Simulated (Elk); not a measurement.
Run on bcc Ba (100), 4 layers: DFT, PBE, all-electron APW+lo, Dirac cores, scalar-relativistic bands (Elk 11.2.3 with local patches).

The slab is cut from a bulk crystal relaxed on PAW files (its atoms may have been relaxed since).

Command: `OMP_NUM_THREADS=2 elk` It took 120 s on 2 threads of Arm Neoverse V1, on a shared host, peak memory 0.34 GiB.

```
tasks
  0
  41
  31
  115

xctype
  20

rgkmax
  7.0

gmaxvr
  12.0

lmaxapw
  8

lmaxo
  6

lmaxi
  3

nrmtscf
  1.5

nempty
  6

epspot
  1e-06

epsengy
  1e-05

maxscl
  120

lradstp
  4

swidth
  0.00184

tshift
  .false.

sppath
  './'

avec
  9.49586403168 0.00000000000 0.00000000000
  0.00000000000 9.49586403168 0.00000000000
  0.00000000000 0.00000000000 46.36915478300

atoms
  1
  'Ba.in'
  4
  0.250000000000 0.250000000000 0.346126332827   0.000 0.000 0.000
  0.750000000000 0.750000000000 0.453075203062   0.000 0.000 0.000
  0.250000000000 0.250000000000 0.546924889039   0.000 0.000 0.000
  0.750000000000 0.750000000000 0.653873574472   0.000 0.000 0.000

ngridk
  7 7 1

plot1d
  2 120
  0.1300000000 0.2900000000 0.0000000000
  0.1300000000 0.2900000000 1.0000000000
```

Muffin-tin radii in the species files: Ba 2.79 bohr.

INFO.OUT (atomic units):

```
┌─────────────────────────┐
│ Elk code version 11.2.3 │
└─────────────────────────┘
All units are atomic (Hartree, Bohr, etc.)
┌─────────────────────────────────────────────────┐
│ Ground-state run starting from atomic densities │
└─────────────────────────────────────────────────┘
Lattice vectors :
   9.495864032       0.000000000       0.000000000
   0.000000000       9.495864032       0.000000000
   0.000000000       0.000000000       46.36915478
Reciprocal lattice vectors :
  0.6616759977       0.000000000       0.000000000
   0.000000000      0.6616759977       0.000000000
   0.000000000       0.000000000      0.1355035548
Unit cell volume      :    4181.173167
Brillouin zone volume :   0.5932550592E-01
Muffin-tin inner radius fraction :   0.1000000000E-01
Nuclei treated as point charges
Species : 1 (Ba)
 parameters loaded from : Ba.in
 name : barium
 nuclear charge    :   -56.00000000
 electronic charge :    56.00000000
 atomic mass :    250331.8071
 muffin-tin radius :    2.790000000
 number of radial points in muffin-tin :   1049
 inner part over the whole radius :   0.9893573057E-02
 number on inner part of muffin-tin    :    757
 approximate nuclear radius :   0.9171481901E-04
 number of mesh points to nuclear radius :    396
 atomic positions (lattice), magnetic fields (Cartesian) :
  1 :   0.25000000  0.25000000  0.34612633    0.00000000  0.00000000  0.00000000
  2 :  -0.25000000 -0.25000000  0.45307520    0.00000000  0.00000000  0.00000000
  3 :   0.25000000  0.25000000 -0.45307511    0.00000000  0.00000000  0.00000000
  4 :  -0.25000000 -0.25000000 -0.34612643    0.00000000  0.00000000  0.00000000
Total number of atoms per unit cell :    4
Total muffin-tin volume :    363.8825341
 ratio of muffin-tin to unit cell volume :   0.8702881214E-01
Spin treatment :
 spin-unpolarised
Number of Bravais lattice symmetries :   16
Number of crystal symmetries         :   16
Crystal has inversion symmetry
Real symmetric eigensolver will be used
k-point grid :      7     7     1
k-point offset :    0.000000000       0.000000000       0.000000000
k-point set is reduced with full crystal symmetry group
Total number of k-points :       10
Muffin-tin radius times maximum |G+k| :    7.000000000
 using average radius
Maximum |G+k| for APW functions       :    2.508960573
Maximum (1/2)|G+k|²                   :    3.147441580
Maximum |G| for potential and density :    12.00000000
Constant for pseudocharge density :    8
 order of it for each species :   15
 order of it for pair densities of each species (exact exchange by exxq0 0: 15) :   10
Radial integration step length :    4
G-vector grid sizes :     40    40   180
Number of G-vectors :   122001
Maximum angular momentum used for
 APW functions            :    8
 outer part of muffin-tin :    6
 inner part of muffin-tin :    3
Total nuclear charge    :   -224.0000000
Total core charge       :    144.0000000
Total valence charge    :    80.00000000
Total excess charge     :    0.000000000
Total electronic charge :    224.0000000
Effective Wigner radius, rₛ :    1.645585716
Number of empty states         :     24
Total number of valence states :     65
Total number of core states    :    144
Third-order local-orbitals added for an l without core states : T
Total number of local-orbitals :    128
Exchange-correlation functional :     20     0     0
 Perdew-Burke-Ernzerhof, Phys. Rev. Lett. 77, 3865 (1996)
 gradient requirement :    1
 generalised gradient approximation (GGA)
Smearing type :    3
 Fermi-Dirac
Smearing width :   0.1840000000E-02
Effective electronic temperature (K) :    581.0260456
Mixing type :    3
 Broyden mixing, J. Phys. A: Math. Gen. 17, L317 (1984)
Kohn-Sham potential initialised from atomic data
┌──────────────────────────────┐
│ Self-consistent loop started │
└──────────────────────────────┘
┌─────────────────┐
│ Loop number : 1 │
└─────────────────┘
Energies :
 Fermi                       :    -0.72954027847535E-01
 sum of occupied eigenvalues :     -20119.376649722
 electron kinetic            :      34748.868673416
 core electron kinetic       :      33694.580648804
 Coulomb                     :     -66516.919916042
 Coulomb potential           :     -53766.830209282
 nuclear-nuclear             :      2592.9487483476
 electron-nuclear            :     -84464.677777644
 Hartree                     :      15354.809113254
 Madelung                    :     -39633.504811401
 xc potential                :     -1101.4151138564
 exchange                    :     -781.10149901369
 correlation                 :     -12.169551000280
 electron entropic           :    -0.13737493794182E-02
 total energy                :     -32561.323666389
Density of states at Fermi energy :    114.6797399
 (states/Hartree/unit cell)
Estimated indirect band gap :   0.4048850305E-02
 from k-point 5 to k-point 8
Estimated direct band gap   :   0.6414495339E-02
 at k-point 8
Charges :
 core                        :    144.0000000
 valence                     :    80.00000000
 interstitial                :    9.572736027
 muffin-tins (core leakage)
  species : 1 (Ba)
   atom 1                    :    53.44615896     (  0.4845520856E-05)
   atom 2                    :    53.76747303     (  0.4880246557E-05)
   atom 3                    :    53.76747303     (  0.4880246557E-05)
   atom 4                    :    53.44615896     (  0.4845520856E-05)
 total in muffin-tins        :    214.4272640
 total calculated charge     :    223.9999747
 total charge                :    224.0000000
 error                       :   0.2529834688E-04
┌─────────────────┐
│ Loop number : 2 │
└─────────────────┘
Energies :
 Fermi                       :    -0.69390360014005E-01
 sum of occupied eigenvalues :     -20118.762574251
 electron kinetic            :      34747.591599348
 core electron kinetic       :      33693.568113531
 Coulomb                     :     -66516.949390609
 Coulomb potential           :     -53770.298753095
 nuclear-nuclear             :      2592.9487483476
 electron-nuclear            :     -84461.266457820
 Hartree                     :      15351.368318864
 Madelung                    :     -39631.800014061
 xc potential                :     -1096.0554205041
 exchange                    :     -781.09298381938
 correlation                 :     -12.168267033163
 electron entropic           :    -0.13199991678221E-02
 total energy                :     -32562.620362112
Density of states at Fermi energy :    110.3150436
 (states/Hartree/unit cell)
Estimated indirect band gap :   0.4774962337E-02
 from k-point 9 to k-point 8
Estimated direct band gap   :   0.6501639252E-02
 at k-point 8
Charges :
 core                        :    144.0000000
 valence                     :    80.00000000
 interstitial                :    9.583265427
 muffin-tins (core leakage)
  species : 1 (Ba)
   atom 1                    :    53.45578182     (  0.4844050920E-05)
   atom 2                    :    53.75258547     (  0.4880735126E-05)
   atom 3                    :    53.75258547     (  0.4880735126E-05)
   atom 4                    :    53.45578182     (  0.4844050920E-05)
 total in muffin-tins        :    214.4167346
 total calculated charge     :    223.9999740
 total charge                :    224.0000000
 error                       :   0.2602945503E-04
RMS change in Kohn-Sham potential (target) :   0.2561336629     (  0.1000000000E-05)
Absolute change in total energy (target)   :    1.296695723     (  0.1000000000E-04)
[... loops left out ...]
┌──────────────────┐
│ Loop number : 20 │
└──────────────────┘
Energies :
 Fermi                       :     0.15968419892504E-01
 sum of occupied eigenvalues :     -20102.332719714
 electron kinetic            :      34752.395986777
 core electron kinetic       :      33693.875407571
 Coulomb                     :     -66516.638216358
 Coulomb potential           :     -53818.955008073
 nuclear-nuclear             :      2592.9487483476
 electron-nuclear            :     -84411.920185948
 Hartree                     :      15302.333221242
 Madelung                    :     -39607.160712322
 xc potential                :     -1035.7736984182
 exchange                    :     -781.03475334419
 correlation                 :     -12.152827506518
 electron entropic           :    -0.22607339608600E-02
 total energy                :     -32557.432071166
Density of states at Fermi energy :    211.4349912
 (states/Hartree/unit cell)
Estimated indirect band gap :   0.2297514913E-03
 from k-point 9 to k-point 3
Estimated direct band gap   :   0.4658287504E-02
 at k-point 6
Charges :
 core                        :    144.0000000
 valence                     :    80.00000000
 interstitial                :    9.624331565
 muffin-tins (core leakage)
  species : 1 (Ba)
   atom 1                    :    53.56716406     (  0.4811787697E-05)
   atom 2                    :    53.62067016     (  0.4829405100E-05)
   atom 3                    :    53.62067016     (  0.4829405100E-05)
   atom 4                    :    53.56716406     (  0.4811787697E-05)
 total in muffin-tins        :    214.3756684
 total calculated charge     :    223.9999422
 total charge                :    224.0000000
 error                       :   0.5783074019E-04
RMS change in Kohn-Sham potential (target) :   0.3730055391E-07 (  0.1000000000E-05)
Absolute change in total energy (target)   :   0.8503040590E-05 (  0.1000000000E-04)
Convergence targets achieved
┌──────────────────┐
│ Loop number : 21 │
└──────────────────┘
Energies :
 Fermi                       :     0.15968416729436E-01
 sum of occupied eigenvalues :     -20102.332720420
 electron kinetic            :      34752.395984723
 core electron kinetic       :      33693.875406742
 Coulomb                     :     -66516.638216700
 Coulomb potential           :     -53818.954999023
 nuclear-nuclear             :      2592.9487483476
 electron-nuclear            :     -84411.920195661
 Hartree                     :      15302.333230614
 Madelung                    :     -39607.160717188
 xc potential                :     -1035.7737061200
 exchange                    :     -781.03475336007
 correlation                 :     -12.152827510046
 electron entropic           :    -0.22607336042845E-02
 total energy                :     -32557.432073580
Density of states at Fermi energy :    211.4349601
 (states/Hartree/unit cell)
Estimated indirect band gap :   0.2297508000E-03
 from k-point 9 to k-point 3
Estimated direct band gap   :   0.4658288199E-02
 at k-point 6
Charges :
 core                        :    144.0000000
 valence                     :    80.00000000
 interstitial                :    9.624331535
 muffin-tins (core leakage)
  species : 1 (Ba)
   atom 1                    :    53.56716405     (  0.4811787448E-05)
   atom 2                    :    53.62067019     (  0.4829402521E-05)
   atom 3                    :    53.62067019     (  0.4829402521E-05)
   atom 4                    :    53.56716405     (  0.4811787448E-05)
 total in muffin-tins        :    214.3756685
 total calculated charge     :    223.9999422
 total charge                :    224.0000000
 error                       :   0.5783073726E-04
┌──────────────────────────────┐
│ Self-consistent loop stopped │
└──────────────────────────────┘
Wrote STATE.OUT
```

EVALCORE.OUT:

```
Species :    1 (Ba), atom :    1
 n =  1, l =  0, k =  1 :   -1368.032930    
 n =  2, l =  0, k =  1 :   -216.0183357    
 n =  2, l =  1, k =  1 :   -203.4658682    
 n =  2, l =  1, k =  2 :   -189.4364998    
 n =  3, l =  0, k =  1 :   -45.47301442    
 n =  3, l =  1, k =  1 :   -40.20693337    
 n =  3, l =  1, k =  2 :   -37.49489902    
 n =  3, l =  2, k =  2 :   -28.26096023    
 n =  3, l =  2, k =  3 :   -27.68283869    
 n =  4, l =  0, k =  1 :   -8.790284034    
 n =  4, l =  1, k =  1 :   -6.876136266    
 n =  4, l =  1, k =  2 :   -6.310879244    
Species :    1 (Ba), atom :    2
 n =  1, l =  0, k =  1 :   -1368.001366    
 n =  2, l =  0, k =  1 :   -215.9864259    
 n =  2, l =  1, k =  1 :   -203.4339870    
 n =  2, l =  1, k =  2 :   -189.4046061    
 n =  3, l =  0, k =  1 :   -45.44122216    
 n =  3, l =  1, k =  1 :   -40.17513769    
 n =  3, l =  1, k =  2 :   -37.46310909    
 n =  3, l =  2, k =  2 :   -28.22913173    
 n =  3, l =  2, k =  3 :   -27.65101280    
 n =  4, l =  0, k =  1 :   -8.758701100    
 n =  4, l =  1, k =  1 :   -6.844561459    
 n =  4, l =  1, k =  2 :   -6.279316619    
Species :    1 (Ba), atom :    3
 n =  1, l =  0, k =  1 :   -1368.001366    
 n =  2, l =  0, k =  1 :   -215.9864259    
 n =  2, l =  1, k =  1 :   -203.4339870    
 n =  2, l =  1, k =  2 :   -189.4046061    
 n =  3, l =  0, k =  1 :   -45.44122216    
 n =  3, l =  1, k =  1 :   -40.17513769    
 n =  3, l =  1, k =  2 :   -37.46310909    
 n =  3, l =  2, k =  2 :   -28.22913173    
 n =  3, l =  2, k =  3 :   -27.65101280    
 n =  4, l =  0, k =  1 :   -8.758701100    
 n =  4, l =  1, k =  1 :   -6.844561459    
 n =  4, l =  1, k =  2 :   -6.279316619    
Species :    1 (Ba), atom :    4
 n =  1, l =  0, k =  1 :   -1368.032930    
 n =  2, l =  0, k =  1 :   -216.0183357    
 n =  2, l =  1, k =  1 :   -203.4658682    
 n =  2, l =  1, k =  2 :   -189.4364998    
 n =  3, l =  0, k =  1 :   -45.47301442    
 n =  3, l =  1, k =  1 :   -40.20693337    
 n =  3, l =  1, k =  2 :   -37.49489902    
 n =  3, l =  2, k =  2 :   -28.26096023    
 n =  3, l =  2, k =  3 :   -27.68283869    
 n =  4, l =  0, k =  1 :   -8.790284034    
 n =  4, l =  1, k =  1 :   -6.876136266    
 n =  4, l =  1, k =  2 :   -6.310879244
```

Next run (hole of 1 electron in 3d of the outer layer), as changes to the input before:

```diff
# blocks are written on one line here
-tasks: 0 | 41 | 31 | 115
+tasks: 0
+  2
+  'Ba_h1.in'
+  0.250000000000 0.250000000000 0.346126332827   0.000 0.000 0.000
-  4
-  0.250000000000 0.250000000000 0.346126332827   0.000 0.000 0.000
+  3
-plot1d: 2 120 | 0.1300000000 0.2900000000 0.0000000000 | 0.1300000000 0.2900000000 1.0000000000
```

Ba_h1.in (head):

```
 'Ba_h1'    : spsymb
  -56.0000    : spzn
  0.267261E-06    2.7900    58.1865    700    : rminsp, rmt, rmaxsp, nrmt
  19    : nstsp
   1   0   1   2.00000  T    : nsp, lsp, ksp, occsp, spcore
   2   0   1   2.00000  T
   2   1   1   2.00000  T
   2   1   2   4.00000  T
   3   0   1   2.00000  T
   3   1   1   2.00000  T
   3   1   2   4.00000  T
   3   2   2   4.00000  T
   3   2   3   5.00000  T
   4   0   1   2.00000  T
   4   1   1   2.00000  T
   4   1   2   4.00000  T
   4   2   2   4.00000  F
   4   2   3   6.00000  F
   5   0   1   2.00000  F
   5   1   1   2.00000  F
   5   1   2   4.00000  F
   6   0   1   2.00000  F
   6   1   1   1.00000  F
```

Last loop:

```
Loop number : 45
Energies :
 Fermi                       :     0.12511741825639E-01
 sum of occupied eigenvalues :     -20128.603265505
 electron kinetic            :      34724.977991622
 core electron kinetic       :      33641.596345325
 Coulomb                     :     -66462.883973692
 Coulomb potential           :     -53820.672360933
 nuclear-nuclear             :      2592.9487483476
 electron-nuclear            :     -84302.833401700
 Hartree                     :      15247.000679660
 Madelung                    :     -39552.547793226
 xc potential                :     -1032.9088961937
 exchange                    :     -778.88947668510
 correlation                 :     -12.140296839226
 electron entropic           :    -0.55741448004779E-02
 total energy                :     -32528.941329740
Density of states at Fermi energy :    440.8979796
 (states/Hartree/unit cell)
Estimated indirect band gap :   0.1278906723E-02
 from k-point 10 to k-point 1
Estimated direct band gap   :   0.2504820090E-02
 at k-point 10
Charges :
 core                        :    143.0000000
 valence                     :    81.00000000
 interstitial                :    9.785783819
 muffin-tins (core leakage)
  species : 1 (Ba_h1)
   atom 1                    :    53.41434614     (  0.2436503806E-05)
  species : 2 (Ba)
   atom 1                    :    53.61271534     (  0.4826111670E-05)
   atom 2                    :    53.61944197     (  0.4828804407E-05)
   atom 3                    :    53.56771274     (  0.4812063274E-05)
 total in muffin-tins        :    214.2142162
 total calculated charge     :    223.9999441
 total charge                :    224.0000000
 error                       :   0.5589435409E-04
Wrote STATE.OUT
```

Next run (hole of 1 electron in 3d of the middle layer), as changes to the input before:

```diff
# blocks are written on one line here
+  'Ba.in'
+  3
+  0.250000000000 0.250000000000 0.346126332827   0.000 0.000 0.000
+  0.250000000000 0.250000000000 0.546924889039   0.000 0.000 0.000
+  0.750000000000 0.750000000000 0.653873574472   0.000 0.000 0.000
-  0.250000000000 0.250000000000 0.346126332827   0.000 0.000 0.000
-  'Ba.in'
-  3
-  0.250000000000 0.250000000000 0.546924889039   0.000 0.000 0.000
-  0.750000000000 0.750000000000 0.653873574472   0.000 0.000 0.000
```

Command: `OMP_NUM_THREADS=2 elk` It took 10 min on 2 threads of Arm Neoverse V1, with other jobs on the host, peak memory 0.35 GiB.

Last loop:

```
Loop number : 50
Energies :
 Fermi                       :     0.15091442925660E-01
 sum of occupied eigenvalues :     -20129.709209295
 electron kinetic            :      34724.942467934
 core electron kinetic       :      33641.723022815
 Coulomb                     :     -66462.914532382
 Coulomb potential           :     -53821.800277584
 nuclear-nuclear             :      2592.9487483476
 electron-nuclear            :     -84301.772092306
 Hartree                     :      15245.908811576
 Madelung                    :     -39552.014393590
 xc potential                :     -1032.8513996453
 exchange                    :     -778.84473201821
 correlation                 :     -12.141177297391
 electron entropic           :    -0.39759747482046E-02
 total energy                :     -32528.961949739
Density of states at Fermi energy :    310.7453649
 (states/Hartree/unit cell)
Estimated indirect band gap :   0.9979411257E-03
 from k-point 10 to k-point 1
Estimated direct band gap   :   0.2352378309E-02
 at k-point 10
Charges :
 core                        :    143.0000000
 valence                     :    81.00000000
 interstitial                :    9.832188073
 muffin-tins (core leakage)
  species : 1 (Ba)
   atom 1                    :    53.56336565     (  0.4808637698E-05)
   atom 2                    :    53.61425996     (  0.4826304938E-05)
   atom 3                    :    53.56507156     (  0.4810875900E-05)
  species : 2 (Ba_h1)
   atom 1                    :    53.42511475     (  0.2349388886E-05)
 total in muffin-tins        :    214.1678119
 total calculated charge     :    223.9999286
 total charge                :    224.0000000
 error                       :   0.7141254247E-04
Wrote STATE.OUT
```

Spin–orbit coupling is left out of the bands (the Dirac cores keep it), which matters for the heavy atoms. The cell is 1×1, so reconstructions are forbidden, and in slabs of four or five layers the relaxations can be far larger than at a real surface. Elk's basis wasn't converged run by run.
